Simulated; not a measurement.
# CaRhO3 (element-swapped structure): how the settings move a single-point run

Question: which choices in the input matter for CaRhO3 (element-swapped structure)?

Method: reference: DFT r2SCAN, plane waves, PAW, scalar-relativistic, no spin polarisation.

**1. The system as given**

It takes space group Cmcm (No. 63, orthorhombic). The conventional cell has a = 3.124 Å, b = 9.842 Å, c = 7.269 Å, α = 90.00°, β = 90.00°, γ = 90.00°. Around Ca (site symmetry m2m) lie 8 O at 2.33 to 2.50 Å. Around Rh (site symmetry 2/m) lie 6 O at 1.96 to 2.03 Å. O (site symmetry m2m) has 2 Rh at 1.96 Å and 2 Ca at 2.33 Å as nearest neighbours. O (site symmetry m) has 2 Rh at 2.03 Å and 3 Ca at 2.45 to 2.50 Å as nearest neighbours.

Coordinates:

```cif
data_structure
_symmetry_space_group_name_H-M 'Cmcm'
_symmetry_Int_Tables_number 63
_cell_length_a 3.1236
_cell_length_b 9.8416
_cell_length_c 7.2694
_cell_angle_alpha 90.000
_cell_angle_beta 90.000
_cell_angle_gamma 90.000
_cell_volume 223.47
loop_
_atom_site_label
_atom_site_type_symbol
_atom_site_symmetry_multiplicity
_atom_site_Wyckoff_symbol
_atom_site_fract_x
_atom_site_fract_y
_atom_site_fract_z
_atom_site_occupancy
Ca1 Ca 4 c 0.50000 0.75019 0.25000 1
Rh1 Rh 4 a 0.00000 0.00000 0.00000 1
O1 O 4 c 0.00000 0.92539 0.25000 1
O2 O 8 f 0.00000 0.62679 0.05046 1
```

**2. Reference**

input.yaml reads:

```yaml
crystal:
  lattice:
    - [3.123638, 0.0, 0.0]
    - [1.561819, -4.920777, 0.0]
    - [0.0, 0.0, -7.269364]
  atoms:
    - { symbol: Ca, position: [0.25019, 0.49962, 0.75] }
    - { symbol: Ca, position: [0.74981, 0.50038, 0.25] }
    - { symbol: Rh, position: [0.0, 0.0, 0.0] }
    - { symbol: Rh, position: [0.0, 0.0, 0.5] }
    - { symbol: O, position: [0.92539, 0.14922, 0.75] }
    - { symbol: O, position: [0.07461, 0.85078, 0.25] }
    - { symbol: O, position: [0.62679, 0.74642, 0.94954] }
    - { symbol: O, position: [0.37321, 0.25358, 0.44954] }
    - { symbol: O, position: [0.37321, 0.25358, 0.05046] }
    - { symbol: O, position: [0.62679, 0.74642, 0.55046] }
  symmetry: { tolerance: 0.0003 }
kpoints:
  mp_grid: { grid: [6, 6, 3], shift: [0, 0, 0] }
magnetization:
  spin_polarized: false
scf:
  occupations: { method: fermi_dirac, width: 0.1083 }
hamiltonian:
  pseudopotentials: { kind: paw }
  xc: r2scan
basis:
  ecutwfc: 500
output:
  forces: true
  stress: true
  eigenvalues: true
  write_density: true
  write_potential: true
  elf: true
  volumetric_format: npy
```

Run with:

```sh
$ dft run input.yaml --threads 1 --pin off --max-ram 2560MiB --backend cpu --events-out ev --progress --plain --runs-dir out
```

**3. Changing settings: occupations.method cold, occupations.width 0.025, dr2_threshold 1.0e-09**

input.yaml, as its differences from that of step 2:

```diff
@@ -22,3 +22,4 @@
 scf:
-  occupations: { method: fermi_dirac, width: 0.1083 }
+  occupations: { method: cold, width: 0.025 }
+  convergence: { dr2_threshold: 1.0e-09 }
 hamiltonian:
@@ -32,5 +33 @@
   eigenvalues: true
-  write_density: true
-  write_potential: true
-  elf: true
-  volumetric_format: npy
```

**4. Changed: lower_state_search off, xc revpbe, xc_grid 2**

input.yaml, as its differences from that of step 2:

```diff
@@ -23,7 +23,9 @@
   occupations: { method: fermi_dirac, width: 0.1083 }
+  lower_state_search: "off"
 hamiltonian:
   pseudopotentials: { kind: paw }
-  xc: r2scan
+  xc: revpbe
 basis:
   ecutwfc: 500
+  xc_grid: 2
 output:
@@ -32,5 +34 @@
   eigenvalues: true
-  write_density: true
-  write_potential: true
-  elf: true
-  volumetric_format: npy
```

**5. Variant: eigensolver.kind davidson, pseudopotentials.kind nc, pseudopotentials.accuracy standard**

input.yaml, as its differences from that of step 2:

```diff
@@ -23,4 +23,5 @@
   occupations: { method: fermi_dirac, width: 0.1083 }
+  eigensolver: { kind: davidson }
 hamiltonian:
-  pseudopotentials: { kind: paw }
+  pseudopotentials: { kind: nc, accuracy: standard }
   xc: r2scan
@@ -32,5 +33 @@
   eigenvalues: true
-  write_density: true
-  write_potential: true
-  elf: true
-  volumetric_format: npy
```

**6. Changing settings: ecutrho_ratio 9**

input.yaml, as its differences from that of step 2:

```diff
@@ -28,2 +28,3 @@
   ecutwfc: 500
+  ecutrho_ratio: 9
 output:
@@ -32,5 +33 @@
   eigenvalues: true
-  write_density: true
-  write_potential: true
-  elf: true
-  volumetric_format: npy
```

Before running it: what results should come out? Wanted: for each run, ending; energy change; pressure; gap; force.

As calculated:

| run | ending | energy change | pressure (GPa) | gap (eV) | force (eV/Å) | cycles | time |
| --- | --- | --- | --- | --- | --- | --- | --- |
| reference | converged | 0 | -1.6 | 0.00 | 0.06 | 9 | 29 s |
| 1: occupations.method cold, occupations.width 0.025, dr2_threshold 1.0e-09 | converged | +3.4 meV/atom (σ→0) | -1.9 | 0.00 | 0.08 | 12 | 28 s |
| 2: lower_state_search off, xc revpbe, xc_grid 2 | converged | not comparable | 7.2 | 0.00 | 0.23 | 8 | 12 s |
| 3: eigensolver.kind davidson, pseudopotentials.kind nc, pseudopotentials.accuracy standard | converged | not comparable | -2.1 | 0.00 | 0.17 | 12 | 41 s |
| 4: ecutrho_ratio 9 | converged | 0.0 meV/atom | -1.6 | 0.00 | 0.06 | 9 | 33 s |

Times don't compare one to one where runs were asked for different outputs or read a saved state (see the inputs); cycles may leave out searches for a lower state.

Residual by cycle in the longest SCF loop of each run; runs are numbered as in the table. The quantity is the density residual dr2, in eV.

| cycle | reference | run 1 | run 2 | run 3 | run 4 |
| --- | --- | --- | --- | --- | --- |
| 1 | 0.341 | 0.362 | 0.0495 | 54.3 | 0.341 |
| 2 | 0.0349 | 0.0508 | 0.0115 | 6.99 | 0.0349 |
| 3 | 0.0138 | 0.0171 | 0.00116 | 1.93 | 0.0138 |
| 4 | 0.0083 | 0.0109 | 1.3e-4 | 0.365 | 0.0083 |
| 5 | 5.0e-4 | 6.5e-4 | 8.5e-6 | 0.0452 | 5.0e-4 |
| 6 | 8.3e-5 | 1.2e-4 | 1.2e-6 | 0.012 | 8.3e-5 |
| 7 | 6.3e-6 | 1.0e-5 | 2.4e-7 | 0.00291 | 6.3e-6 |
| 8 | 3.5e-7 | 1.1e-6 | 5.2e-8 | 3.1e-4 | 3.5e-7 |
| 9 | 4.5e-8 | 9.9e-8 | - | 3.1e-5 | 4.5e-8 |
| 10 | - | 8.8e-9 | - | 2.3e-6 | - |
| 11 | - | 1.7e-9 | - | 1.7e-7 | - |
| 12 | - | 2.6e-10 | - | 2.5e-8 | - |

Run 3 ran under the cutoff that the potentials recommend, as the log warns, so basis error is mixed into its values, and swamps them where the cutoff is far short. Of the variants the dearest is «eigensolver.kind davidson, pseudopotentials.kind nc, pseudopotentials.accuracy standard» (41 s), the cheapest «lower_state_search off, xc revpbe, xc_grid 2» (12 s), on a shared host. The reference leaves spin out although Rh can carry a moment, so its state need not be the lowest.

Caveats on the reference run: its mesh is coarse for a cell with so small a gap or none; the structure is made up and not relaxed.

Cost: 5 timed runs behind this (inputs of 10 atoms) needed 12 to 41 s of wall time each (median 29 s), on one thread of Arm Neoverse V2. The machines were shared with other jobs. The program was a development build.
